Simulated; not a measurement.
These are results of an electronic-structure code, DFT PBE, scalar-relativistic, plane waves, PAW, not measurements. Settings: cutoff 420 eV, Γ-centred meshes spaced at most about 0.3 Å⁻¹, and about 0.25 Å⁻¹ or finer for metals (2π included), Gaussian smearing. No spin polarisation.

All energies are static (0 K, no zero-point motion).

Question: Which of these relaxed structures of Li4ZrN2 is the lowest in energy?
A.

```
Li Zr N
1.0
     3.30866    0.00000    0.00000
    -1.65433    2.86538    0.00000
     0.00000    0.00000    9.04254
Li Zr N
4 1 2
Direct
  0.66667 0.33333 0.21975
  0.33333 0.66667 0.38710
  0.33333 0.66667 0.78025
  0.66667 0.33333 0.61290
  0.00000 0.00000 0.00000
  0.33333 0.66667 0.13758
  0.66667 0.33333 0.86242
```

B.

```
Li Zr N
1.0
     3.26692    0.00000    0.00000
    -1.63346    2.82924    0.00000
     0.00000    0.00000    9.46614
Li Zr N
4 1 2
Cartesian
  0.0000 1.8862 3.5032
  1.6335 0.9431 1.9953
  0.0000 1.8862 5.9630
  1.6335 0.9431 7.4709
  0.0000 0.0000 0.0000
  0.0000 1.8862 1.3479
  0.0000 1.8862 8.1183
```

Answer: A. The other, B, lies 104 meV/atom higher. Forms: A P-3m1; B P-6m2. Counting Li or Zr atoms around N (for each partner element, those within 1.25 times its shortest distance or 1.15 times the sum of covalent radii, where it is the nearest in units of that sum or under 1.3): A has N 7; B has N 7. Both come from invented guesses.

Cells relaxed within their symmetry can be saddle points. Some types were kept out of the candidates beforehand, so the set may lack a known form.
